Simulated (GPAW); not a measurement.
Runs of GPAW 26.7.0 on Te2Os. The structure is cubic, space group Fm-3m (No. 225). The conventional cell has a = 6.711 Å, b = 6.711 Å, c = 6.711 Å, α = 90.00°, β = 90.00°, γ = 90.00°. Os (site symmetry m-3m) is surrounded by 8 Te at 2.91 Å. Te (site symmetry -43m) has 4 Os at 2.91 Å as nearest neighbours. The cell comes from a database or a generator and needn't be the stable form of this composition.

```tsv
level	potentials or basis	eigensolver	pressure (GPa)
RPBE	the program's PAW data sets (release 1.2.1) made for this functional, pw	-	-6.6
PBE	GPAW PAW data sets (gpaw-data 1.2.1), pw	-	(b)
LDA	the program's PAW data sets (release 1.2.1) made for this functional, pw	-	(a)
r2SCAN	GPAW PAW data sets (gpaw-data 1.2.1), pw	-	-9.7
revPBE	the program's PAW data sets (release 1.2.1) made for this functional, pw	-	-7.2
BLYP	PAW data sets generated in the run's folder for this functional, pw	davidson	-1.9
PBEsol	PAW data sets generated in the run's folder for this functional, pw	-	-12.6
```

Alike in all rows: task band structure; no spin polarisation; cell as given; k mesh 7 × 7 × 7; cutoff (eV) 600; smearing fermi-dirac 0.05 eV.

Task: Estimate the missing entries.

Result: (a) -14.5; (b) -8.5.

Caveats: the PAW data sets were made with another functional, which shifts forces and pressure a little (some runs).

Wall-clock times with 3 atoms in the input: RPBE band structure, 51 s; revPBE band structure, 51 s; LDA band structure, 52 s; PBE band structure, 52 s; PBEsol band structure, 54 s; BLYP band structure, 61 s; r2SCAN band structure, 2.6 min. They ran on one thread of Intel Xeon 6975P-C (Granite Rapids). Each time covers all that its run computed. The hosts were shared, so the times are rough.
